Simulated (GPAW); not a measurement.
## Near-edge structure at the S K edge of BeS (F-43m)

Aim: the near-edge shape at the S K edge of BeS (F-43m), and what the core hole does to it.

Main program and level: GPAW 26.7.0; X-ray absorption from dipole matrix elements to empty bands, plane-wave PAW PBE.

The database entry behind the starting cell differs from later determinations by our own check (0.1 to 0.3 % short, probably kX units), so it need not match the best structure at ambient conditions.

## Step 1: Set-up

It takes space group F-43m (No. 216, cubic). The conventional cell has a = 4.850 Å, b = 4.850 Å, c = 4.850 Å, α = 90.00°, β = 90.00°, γ = 90.00°. Nearest to S lie 4 Be at 2.10 Å. Nearest to Be lie 4 S at 2.10 Å. Farther neighbours and most contacts between anions are not listed.

Coordinates:

```
S Be
1.0
     0.00000    2.42500    2.42500
     2.42500    0.00000    2.42500
     2.42500    2.42500    0.00000
S Be
1 1
Direct
  0.75000 0.75000 0.75000
  0.00000 0.00000 0.00000
```

## Step 2: Ground state of the crystal

The ground state comes first: it tells whether the system has a gap, which decides how the excited electron is treated.

scf.py

```python
import numpy as np
from ase import Atoms
from ase.parallel import parprint, paropen
from gpaw import GPAW, PW, FermiDirac, Mixer, MixerDif, setup_paths
from gpaw.test import gen
setup_paths.insert(0, '.')
gen('S', name='nch1s', xcname='PBE', corehole=(1, 0, 0), write_xml=True)
from gpaw.mpi import world
world.barrier()

atoms = Atoms('SBe',
    cell=[[0, 2.425, 2.425],
     [2.425, 0, 2.425],
     [2.425, 2.425, 0]],
    scaled_positions=[[0.75, 0.75, 0.75],
     [0, 0, 0]],
    pbc=True)
atoms.calc = calc = GPAW(legacy_gpaw=True, mode=PW(430), xc='PBE', setups={0: 'nch1s'},
    kpts={'size': (9, 9, 9), 'gamma': True}, occupations=FermiDirac(0.05),
    charge=0, mixer=Mixer(0.1, 5, 50), maxiter=150,
    convergence={'density': 0.0001}, txt='scf.txt')
energy = atoms.get_potential_energy() + calc.get_reference_energy()
ef = calc.get_fermi_level()
out = dict(energy=energy, fermi=ef, forces=atoms.get_forces().tolist())
parprint(f'all-electron energy {energy:.4f} eV, Fermi level {ef:.4f} eV')
ev = np.array([[calc.get_eigenvalues(k, s) for k in range(len(calc.get_ibz_k_points()))] for s in range(calc.get_number_of_spins())])
out['homo'], out['lumo'], out['counts'] = ev[ev < ef].max(), ev[ev > ef].min(), sorted(set((ev < ef).sum((0, 2)).tolist()))
out['filled'] = (ev[:, 0] < ef).sum(1).tolist()
import json
with paropen('out.json', 'w') as f:
    json.dump(out, f)
```

Command:

```
$ OMP_NUM_THREADS=1 mpirun -n 4 gpaw python scf.py
```

Numbers of over 12 decimals in the logs are rounded to 6 here.

Log:

```text
Input parameters:
  convergence: {density: 0.0001}
  kpts: {gamma: True,
         size: (9, 9, 9)}
  maxiter: 150
  mixer: {backend: pulay,
          beta: 0.1,
          method: separate,
          nmaxold: 5,
          weight: 50}
  mode: {ecut: 430.0,
         name: pw}
  occupations: {fixmagmom: False,
                name: fermi-dirac,
                width: 0.05}
  setups: {0: nch1s}
  xc: PBE

Initialize ...

[... PAW data sets ...]

Reference energy: -11255.805173  # eV

Spin-paired calculation

[... convergence settings ...]
Symmetries present (total): 24
  [... symmetry matrices ...]

729 k-points: 9 x 9 x 9 Monkhorst-Pack grid
35 k-points in the irreducible part of the Brillouin zone
       k-points in crystal coordinates                weights
   0:     0.00000000    0.00000000    0.00000000          1/729
   1:     0.11111111    0.11111111    0.00000000          6/729
   2:     0.11111111    0.11111111    0.11111111          8/729
   3:     0.22222222    0.11111111    0.11111111         12/729
   4:     0.22222222    0.22222222    0.00000000          6/729
   5:     0.22222222    0.22222222    0.11111111         24/729
   6:     0.22222222    0.22222222    0.22222222          8/729
   7:     0.33333333    0.22222222    0.11111111         24/729
   8:     0.33333333    0.22222222    0.22222222         24/729
   9:     0.33333333    0.33333333   -0.33333333         12/729
          ...
  34:     0.44444444    0.44444444    0.44444444          8/729

Wave functions: Plane wave expansion
  Cutoff energy: 430.000 eV
  Number of coefficients (min, max): 561, 589
  Pulay-stress correction: 0.000000 eV/Ang^3 (de/decut=0.000000)
  Using FFTW library
  Wavefunction extrapolation:
    Improved wavefunction reuse through dual PAW basis

Occupation numbers: Fermi-Dirac:
  width: 0.0500  # eV

Eigensolver
   Davidson(niter=2)

Densities:
  Coarse grid: 18*18*18 grid
  Fine grid: 36*36*36 grid
  Total Charge: 0.000000

Density mixing:
  Method: separate
  Backend: pulay
  Linear mixing parameter: 0.1
  old densities: 5
  Width of damping distribution: 1.1
  Damping of long wavelength oscillations: 50

[... Hamiltonian set-up ...]
Number of atoms: 2
Number of atomic orbitals: 8
Number of bands in calculation: 8
Number of valence electrons: 8
Bands to converge: occupied

... initialized

Initializing position-dependent things.

Density initialized from atomic densities
Creating initial wave functions:
  8 bands from LCAO basis set

                   S

       Be

Atomic positions and initial magnetic moments

Positions:
   0 S      3.637500    3.637500    3.637500    ( 0.0000,  0.0000,  0.0000)
   1 Be     0.000000    0.000000    0.000000    ( 0.0000,  0.0000,  0.0000)

Unit cell:
           periodic     x           y           z      points  spacing
  1. axis:    yes    0.000000    2.425000    2.425000    18     0.1556
  2. axis:    yes    2.425000    0.000000    2.425000    18     0.1556
  3. axis:    yes    2.425000    2.425000    0.000000    18     0.1556

  Lengths:   3.429468   3.429468   3.429468
  Angles:   60.000000  60.000000  60.000000

Effective grid spacing dv^(1/3) = 0.1697

iter:   1   -10.024545
iter:   2    -9.999624   -1.92  -0.95
iter:   3    -9.950960   -1.55  -0.99
iter:   4    -9.926283   -3.39  -1.39
iter:   5    -9.917164   -2.43  -1.62
iter:   6    -9.913245   -3.42  -1.72
iter:   7    -9.912437   -4.17  -2.11
iter:   8    -9.912316c  -4.65  -2.65
iter:   9    -9.912317c  -5.97  -3.45
iter:  10    -9.912316c  -6.18  -3.37
iter:  11    -9.912316c  -7.75c -4.08c

Converged after 11 iterations.

Dipole moment: (3.390727, 3.390727, 3.390727) |e|*Ang

Energy contributions relative to reference atoms: (reference = -11255.805173)

Kinetic:        +11.706173
Potential:      -10.738585
External:        +0.000000
XC:             -10.862142
Entropy (-ST):   -0.000000
Local:           -0.017762
SIC:             +0.000000
--------------------------
Free energy:     -9.912316
Extrapolated:    -9.912316

Showing only first 2 kpts
 Kpt  Band  Eigenvalues  Occupancy
  0     2      4.69227    2.00000
  0     3      4.69227    2.00000
  0     4     10.33719    0.00000
  0     5     10.33719    0.00000

  1     2      4.20938    2.00000
  1     3      4.20938    2.00000
  1     4      9.95637    0.00000
  1     5     11.10565    0.00000

Fermi level: 5.93105

Gap: 3.197 eV
Transition (v -> c):
  (s=0, k=0, n=3, [0.00, 0.00, 0.00]) -> (s=0, k=30, n=4, [0.44, 0.44, 0.00])
Direct/indirect transitions are different
Direct gap: 5.645 eV
Transition at: (s=0, k=0, n=3, [0.00, 0.00, 0.00])

Forces in eV/Ang:
  0 S     0.00000   -0.00000   -0.00000
  1 Be    0.00000    0.00000    0.00000
Scalar-relativistic atomic PBE calculation for S (Sulfur, Z=16)
Core hole in 1s state (1s occupation: 2.0)
450 radial gridpoints.
|------------------------------------------------|
|------------------------------------------------|
[... the atom generator's iteration count ...]

Energy contributions:
-------------------------
Kinetic:     +400.475044
XC:           -25.464799
Potential:   -774.020431
-------------------------
Total:       -399.010186

state      eigenvalue         ekin         rmax
-----------------------------------------------
1s^2.0 :   -88.400017   122.217219        0.063
2s^2.0 :    -7.779192    18.562705        0.388
2p^6.0 :    -5.751522    17.633089        0.326
3s^2.0 :    -0.634076     2.729428        1.412
3p^4.0 :    -0.257545     1.914451        1.605
-----------------------------------------------
(units: Bohr and Hartree)

Generating PAW setup
Kinetic energy of the core from tauc = 388.453022
Cutoffs:
rc(s)=1.840
rc(p)=1.850
rc(d)=1.700
rc(vbar)=1.720
rc(comp)=1.430
rc(nct)=1.850

Kinetic energy of the core states: 387.358382
Charge: 0.0
Core electrons: 10.0
Valence electrons: 6.0
Pseudo-core charge: 0.058697
Shape function alpha=4.890
Pseudo-electron charge 6.443685
state    eigenvalue         norm
--------------------------------
3s(2) :    -0.634076     1.192540
*s    :     0.365924
3p(4) :    -0.257545     0.999977
*p    :     0.742455
*d    :     0.000000
--------------------------------

Diagonalizing with gridspacing h=0.050

state   all-electron     PAW
-------------------------------
3s:      -0.634076    -0.634693
3p:      -0.257545    -0.257957
*d:                    0.042231
*f:                    0.074234
-------------------------------
all-electron energy -11265.7175 eV, Fermi level 5.9311 eV
```

Run time: 5.1 s. Hardware: 4 MPI ranks of Intel Xeon 6975P-C (Granite Rapids), shared host; peak memory 0.16 GiB; 19 s of CPU time.

The mesh shows a gap of 3.20 eV, so the hole is first treated in a charged cell, without the excited electron.

## Step 3: Spectrum without a core hole, S atom 1

Without a hole the spectrum is the empty density of states of the right symmetry on the absorber, weighted by matrix elements. It needs only the small cell and serves as the baseline. The data set with a hole of occupation 0 only carries the core orbital.

The absorber has 4 Be at 2.10 Å (tetrahedral, site symmetry -43m).

xas.py

```python
import numpy as np
from ase import Atoms
from ase.parallel import parprint, paropen
from gpaw import GPAW, PW, FermiDirac, Mixer, MixerDif, setup_paths
from gpaw.test import gen
setup_paths.insert(0, '.')
gen('S', name='nch1s', xcname='PBE', corehole=(1, 0, 0), write_xml=True)
from gpaw.mpi import world
world.barrier()

atoms = Atoms('SBe',
    cell=[[0, 2.425, 2.425],
     [2.425, 0, 2.425],
     [2.425, 2.425, 0]],
    scaled_positions=[[0.75, 0.75, 0.75],
     [0, 0, 0]],
    pbc=True)
atoms.calc = calc = GPAW(legacy_gpaw=True, mode=PW(430), xc='PBE', setups={0: 'nch1s'},
    kpts={'size': (9, 9, 9), 'gamma': True}, occupations=FermiDirac(0.02),
    charge=0, mixer=Mixer(0.1, 5, 50), maxiter=150,
    convergence={'density': 0.0001}, txt='scf.txt')
energy = atoms.get_potential_energy() + calc.get_reference_energy()
ef = calc.get_fermi_level()
out = dict(energy=energy, fermi=ef, forces=atoms.get_forces().tolist())
parprint(f'all-electron energy {energy:.4f} eV, Fermi level {ef:.4f} eV')
ev = np.array([[calc.get_eigenvalues(k, s) for k in range(len(calc.get_ibz_k_points()))] for s in range(calc.get_number_of_spins())])
out['homo'], out['lumo'], out['counts'] = ev[ev < ef].max(), ev[ev > ef].min(), sorted(set((ev < ef).sum((0, 2)).tolist()))
out['filled'] = (ev[:, 0] < ef).sum(1).tolist()

from ase.units import Ha
from gpaw.xas import dipole_matrix_elements
nb = int(calc.get_number_of_electrons() / 2) + 20
top = nb
nscf = calc.fixed_density(kpts={'size': (8, 8, 8), 'gamma': True},
    convergence={'eigenstates': 1.0}, txt='nscf.txt')
nscf.diagonalize_full_hamiltonian(nbands=nb)
cell = atoms.cell.array
ops = [cell.T @ U.T @ np.linalg.inv(cell.T) for U in nscf.wfs.kd.symmetry.op_scc]
filled = [4]  # bands filled in the ground state, by spin
E = np.arange(-25, 34, 0.1)
fwhm = np.interp(E, [4, 25], [0.9, 3.5])
Y, X, zero, highest = 0, 0, 1e9, 1e9
for spin in range(nscf.get_number_of_spins()):
    wfs = nscf.wfs
    A = dipole_matrix_elements(wfs.setups[0])
    eps = np.zeros((wfs.kd.nibzkpts, nb))
    d = np.zeros((3, A.shape[1], wfs.kd.nibzkpts, nb), complex)
    for kpt in wfs.kpt_u:
        if kpt.s == spin and 0 in kpt.P_ani:
            eps[kpt.k] = kpt.eps_n * Ha
            d[:, :, kpt.k] = (kpt.weight * wfs.nspins / 2) ** 0.5 * np.inner(A, kpt.P_ani[0])
    world.sum(eps)
    world.sum(d)
    T = np.einsum('amkn,bmkn->abkn', d, d.conj()).real
    T = sum(np.einsum('ai,ijkn,bj->abkn', R, T, R) for R in ops) / len(ops)
    empty = np.ones_like(eps, bool) & (np.arange(nb) >= filled[spin])
    zero, highest = min(zero, eps[empty].min()), min(highest, eps[:, top - 1].min())
    lines = [(eps, T, empty)] if spin == 0 else lines + [(eps, T, empty)]
for eps, T, empty in lines:
    f = np.einsum('aakn->akn', T).reshape(3, -1)
    x = eps.ravel() - zero
    w = np.interp(x, E, fwhm) / 2.35482
    g = np.exp(-0.5 * ((E[:, None] - x) / w) ** 2) / (w * (2 * np.pi) ** 0.5)
    Y = Y + (f * empty.ravel()) @ g.T
    X = X + (f * ~empty.ravel()) @ g.T
out.update(E=E.round(2).tolist(), xas=Y.tolist(), xes=X.tolist(), zero=zero, valid=highest - zero, nk=len(eps), nb=nb)
for i in range(0, len(E), 10):
    parprint(f'{E[i]:7.2f}', *(f'{v:10.3e}' for v in Y[:, i]))
import json
with paropen('out.json', 'w') as f:
    json.dump(out, f)
```

Command:

```
$ OMP_NUM_THREADS=1 mpirun -n 4 gpaw python xas.py
```

Log:

```text
Input parameters:
  convergence: {density: 0.0001}
  kpts: {gamma: True,
         size: (9, 9, 9)}
  maxiter: 150
  mixer: {backend: pulay,
          beta: 0.1,
          method: separate,
          nmaxold: 5,
          weight: 50}
  mode: {ecut: 430.0,
         name: pw}
  occupations: {fixmagmom: False,
                name: fermi-dirac,
                width: 0.02}
  setups: {0: nch1s}
  xc: PBE

Initialize ...

[...]
*p    :     0.742455
*d    :     0.000000
--------------------------------

Diagonalizing with gridspacing h=0.050

state   all-electron     PAW
-------------------------------
3s:      -0.634076    -0.634693
3p:      -0.257545    -0.257957
*d:                    0.042231
*f:                    0.074234
-------------------------------
all-electron energy -11265.7175 eV, Fermi level 5.8311 eV
[...]
32.00  2.276e-06  2.276e-06  2.276e-06
  33.00  1.977e-06  1.977e-06  1.977e-06
[key lines of the parts left out:]
Converged after 11 iterations.
Dipole moment: (3.390727, 3.390727, 3.390727) |e|*Ang
Free energy:     -9.912316
Fermi level: 5.83105
```

Run time: 9.8 s. Hardware: 4 MPI ranks; peak memory 0.2 GiB.

The S K spectrum, S atom 1, no core hole (energy from the lowest empty level; intensity scaled to a mean of 1 over the first 20 eV):

```csv
E (eV),intensity
-2.0,0.00
-1.5,0.00
-1.0,0.00
-0.5,0.00
0.0,0.01
0.5,0.03
1.0,0.08
1.5,0.17
2.0,0.33
2.5,0.56
3.0,0.82
3.5,1.22
4.0,1.38
4.5,1.25
5.0,1.24
5.5,1.75
6.0,1.86
6.5,1.21
7.0,1.01
7.5,1.44
8.0,1.61
8.5,1.36
9.0,1.11
9.5,1.05
10.0,1.06
10.5,1.07
11.0,1.05
11.5,1.00
12.0,0.97
12.5,1.00
13.0,1.09
13.5,1.16
14.0,1.18
14.5,1.17
15.0,1.13
15.5,1.07
16.0,1.00
16.5,0.95
17.0,0.92
17.5,0.89
18.0,0.87
18.5,0.85
19.0,0.82
19.5,0.79
20.0,0.75
20.5,0.71
21.0,0.66
21.5,0.61
22.0,0.58
22.5,0.56
23.0,0.55
23.5,0.55
24.0,0.56
24.5,0.57
25.0,0.58
25.5,0.60
26.0,0.62
26.5,0.64
27.0,0.63
27.5,0.62
28.0,0.59
28.5,0.57
29.0,0.56
29.5,0.57
30.0,0.60
30.5,0.63
31.0,0.67
```

Main maxima below 24 eV (height): 3.9 eV (1.38), 5.8 eV (1.94), 7.9 eV (1.62) and 14.1 eV (1.18). A K edge sees empty p states on the absorber.

The same matrix elements for filled bands give the S K emission of S atom 1 (ground-state approximation; energy from the lowest empty level, largest value 1):

```csv
E (eV),emission
-24.00,0.00
-23.25,0.00
-22.50,0.00
-21.75,0.00
-21.00,0.00
-20.25,0.00
-19.50,0.00
-18.75,0.00
-18.00,0.00
-17.25,0.00
-16.50,0.00
-15.75,0.00
-15.00,0.00
-14.25,0.00
-13.50,0.00
-12.75,0.00
-12.00,0.00
-11.25,0.00
-10.50,0.00
-9.75,0.00
-9.00,0.06
-8.25,0.38
-7.50,0.52
-6.75,0.47
-6.00,0.75
-5.25,0.96
-4.50,0.98
-3.75,0.57
-3.00,0.12
-2.25,0.00
-1.50,0.00
-0.75,0.00
0.00,0.00
0.75,0.00
1.50,0.00
2.25,0.00
3.00,0.00
```

Emission maxima: -7.8 eV (0.56) and -4.8 eV (1.00).

## Step 4: Supercell without a hole, the energy reference

The photon energy needs a difference of total energies, so the cell and mesh of the coming hole run are first run without a hole.

scf.py, as its differences from that of step 2:

```diff
@@ -10,11 +10,25 @@
 
-atoms = Atoms('SBe',
-    cell=[[0, 2.425, 2.425],
-     [2.425, 0, 2.425],
-     [2.425, 2.425, 0]],
-    scaled_positions=[[0.75, 0.75, 0.75],
-     [0, 0, 0]],
+atoms = Atoms('S8Be8',
+    cell=[[0, 4.85, 4.85],
+     [4.85, 0, 4.85],
+     [4.85, 4.85, 0]],
+    scaled_positions=[[0.375, 0.375, 0.375],
+     [0.375, 0.375, 0.875],
+     [0.375, 0.875, 0.375],
+     [0.875, 0.375, 0.375],
+     [0.375, 0.875, 0.875],
+     [0.875, 0.375, 0.875],
+     [0.875, 0.875, 0.375],
+     [0.875, 0.875, 0.875],
+     [0, 0, 0],
+     [0, 0, 0.5],
+     [0, 0.5, 0],
+     [0.5, 0, 0],
+     [0, 0.5, 0.5],
+     [0.5, 0, 0.5],
+     [0.5, 0.5, 0],
+     [0.5, 0.5, 0.5]],
     pbc=True)
 atoms.calc = calc = GPAW(legacy_gpaw=True, mode=PW(430), xc='PBE', setups={0: 'nch1s'},
-    kpts={'size': (9, 9, 9), 'gamma': True}, occupations=FermiDirac(0.05),
+    kpts={'size': (3, 3, 3), 'gamma': True}, occupations=FermiDirac(0.02),
     charge=0, mixer=Mixer(0.1, 5, 50), maxiter=150,
```

Command:

```
$ OMP_NUM_THREADS=1 mpirun -n 4 gpaw python scf.py
```

Log:

```text
Input parameters:
  convergence: {density: 0.0001}
  kpts: {gamma: True,
         size: (3, 3, 3)}
  maxiter: 150
  mixer: {backend: pulay,
          beta: 0.1,
          method: separate,
          nmaxold: 5,
          weight: 50}
  mode: {ecut: 430.0,
         name: pw}
  occupations: {fixmagmom: False,
                name: fermi-dirac,
                width: 0.02}
  setups: {0: nch1s}
  xc: PBE

Initialize ...

[...]
--------------------------------
3s(2) :    -0.634076     1.192540
*s    :     0.365924
3p(4) :    -0.257545     0.999977
*p    :     0.742455
*d    :     0.000000
--------------------------------

Diagonalizing with gridspacing h=0.050

state   all-electron     PAW
-------------------------------
3s:      -0.634076    -0.634693
3p:      -0.257545    -0.257957
*d:                    0.042231
*f:                    0.074234
-------------------------------
all-electron energy -90125.7177 eV, Fermi level 5.7871 eV
[key lines of the parts left out:]
Converged after 14 iterations.
Dipole moment: (27.118599, 27.118599, 27.118599) |e|*Ang
Free energy:    -79.278387
Fermi level: 5.78710
```

Run time: 14 s. Hardware: 4 MPI ranks; peak memory 0.24 GiB; 54 s of CPU time.

Reference energy: -90125.718 eV with the cores included.

[end of part 1 of 2]

[Banner, clock and machine lines of the logs are left out without a mark of their own.]

[Logs are printed without paths, hosts, clocks, repeated set-up lines and the standing remarks that a program may print on its own settings, such as how far it seeks lower states.]

[Hosts, paths, dates, database ids (printed as entryN), source tags and the programs' standing remarks are cut or masked in the printed files.]

[Lists of maxima count a maximum above −3 eV only where it reaches 4 % of the highest in the window and stands out from its surroundings by 2 % of it (1.5 % where it reaches 55 %); shoulders and weaker maxima are passed over, and of the rest the first, up to two pre-edge ones and the few strongest are named.]
